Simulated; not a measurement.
Theory: DFT PBE, scalar-relativistic, plane waves, PAW. Cutoff 420 eV, Γ-centred meshes of about 0.25 Å⁻¹ or finer for metals and 0.3 Å⁻¹ for insulators (2π included), Gaussian smearing. No spin polarisation.

These are static total energies at zero pressure.

Two relaxed structures of Zr4InAs3:

A.

```
Zr In As
1.0
     1.89511    1.09414   13.91531
    -1.89511    1.09414   13.91531
     0.00000   -2.18829   13.91531
Zr In As
4 1 3
Direct
  0.38670 0.38670 0.38670
  0.12676 0.12676 0.12676
  0.61330 0.61330 0.61330
  0.87325 0.87325 0.87325
  0.00000 0.00000 0.00000
  0.24449 0.24449 0.24449
  0.50000 0.50000 0.50000
  0.75551 0.75551 0.75551
```

B.

```
Zr In As
1.0
    -2.77840    2.77840    5.55018
     2.77840   -2.77840    5.55018
     2.77840    2.77840   -5.55018
Zr In As
4 1 3
Direct
  0.00000 0.50000 0.50000
  0.26315 0.26315 0.00000
  0.50000 0.00000 0.50000
  0.73685 0.73685 0.00000
  0.00000 0.00000 0.00000
  0.25000 0.75000 0.50000
  0.50000 0.50000 0.00000
  0.75000 0.25000 0.50000
```

Question: Which form is favoured at zero pressure, and by what margin per atom?

Answer: A is lower, by 48 meV/atom. A has space group R-3m (No. 166), 21.6 Å³/atom and no gap on its mesh; B has space group I4/mmm (No. 139), 21.4 Å³/atom and no gap. Counting As atoms around In and Zr (those within 1.25 times the shortest such distance or 1.15 times the sum of covalent radii; the shortest distance is added where it is long for a bond; a slash parts the counts of unlike sites), A has Zr 3/6, In 6 from 4.3 Å and B has Zr 4/5, In 12 from 3.9 Å. In A, Zr on its first site has 3 As at 2.64 Å and 3 In at 3.12 Å; around In lie 6 Zr at 3.12 Å; As on a site of symmetry 3m is surrounded by 6 Zr at 2.64–2.70 Å; 2 more sites not described. In B, Zr on a site of symmetry mmm is surrounded by 4 As at 2.78 Å and 2 In at 2.78 Å; around In lie 6 Zr at 2.78–2.92 Å; As on a site of symmetry -4m2 is surrounded by 6 Zr at 2.78 Å; 2 more sites not described. Both come from trial cells of a structure search.

Trial moments fell under 0.15 μB along the way in R-3m and I4/mmm; another start might hold them. With atoms moved at random, A and B came back.

Wall time of the runs with 8 atoms in the input, where recorded: PBE single point (2 runs), 44 to 96 s each; PBE cell relaxation (2 runs), 3.2 to 9 min each. They ran on one thread of Arm Neoverse V1. Launch command: `dft run input.yaml --threads 1 --pin off --max-ram 2560MiB --backend cpu --events-out ev --progress --plain --runs-dir out`. This isn't a like-for-like benchmark. The hosts were shared with other jobs. The program was a development build.
